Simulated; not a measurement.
Theory: DFT PBE, scalar-relativistic, plane waves, PAW. Cutoff 420 eV, Γ-centred meshes of about 0.25 Å⁻¹ or finer for metals and 0.3 Å⁻¹ for insulators (2π included), Gaussian smearing. Collinear spin where magnetic atoms keep a moment.

Relaxed structures of Ti4AlN3, with energies over the first row. Coordination counts N atoms around Al and Ti (those within 1.25 times the shortest such distance or 1.15 times the sum of covalent radii; the shortest distance is added where it exceeds 1.18 times the sum of covalent radii; a slash parts the counts of unlike sites).

```tsv
#	form	sites	V (Å³/atom)	coordination	ΔE (meV/atom)	moments
1	P6_3/mmc	Ti 4e, 4f; Al 2c; N 4f, 2a	11.4	Ti 3/6, Al 6 from 3.8 Å	0	no moments
2	P6_3/mmc	Ti 4f, 4f; Al 2c; N 4e, 2a	11.4	Ti 3/6, Al 6 from 3.8 Å	79	no moments
```

A further structure, relaxed alike (no moments):

Space group R-3m:H (No. 166). a = 2.996 Å, b = 2.996 Å, c = 35.420 Å, α = 90.00°, β = 90.00°, γ = 120.00°
| atom | site | symmetry | x | y | z |
| --- | --- | --- | --- | --- | --- |
| Ti | 6c | 3m | 0.0000 | 0.0000 | 0.8689 |
| Ti | 6c | 3m | 0.6667 | 0.3333 | 0.7314 |
| Al | 3a | -3m | 0.0000 | 0.0000 | 0.0000 |
| N | 6c | 3m | 0.3333 | 0.6667 | 0.9034 |
| N | 3b | -3m | 0.6667 | 0.3333 | 0.8333 |

**Question.** Place it among the others.

**Answer.** It falls between rows 1 and 2, 42 meV/atom above row 1, with space group R-3m (No. 166) and 11.5 Å³/atom. Counting N atoms around Al and Ti, this cell and row 1 both have Ti 3/6, Al 6 from 3.8 Å. Ti on its first site has 6 N at 2.12–2.14 Å and 12 Ti at 2.92–3.06 Å; Ti on its second site is surrounded by 3 N at 2.07 Å, 3 Al at 2.87 Å and 9 Ti at 2.92–3.00 Å; around Al lie 6 Ti at 2.87 Å and 6 Al at 3.00 Å; N on a site of symmetry 3m has 6 Ti at 2.07–2.12 Å; 1 more site not described.

Trial moments fell under 0.15 μB along the way in P6_3/mmc; another start might hold them. Cells relaxed within their symmetry can be saddle points. The part of the Crystallography Open Database at hand lists Ti4AlN3 in space group No. 194, among them P6_3/mmc; no cell here was matched to those entries.

Cost: 5 of the runs behind this (PBE cell relaxation; inputs of 8 to 16 atoms) took 1.8 to 4.4 min of wall time each (median 3.8 min), on one thread of Arm Neoverse V2. Launch command: `dft run input.yaml --threads 1 --pin off --max-ram 2560MiB --backend cpu --events-out ev --progress --plain --runs-dir out`. The hosts were shared with other jobs. The program was a development build.
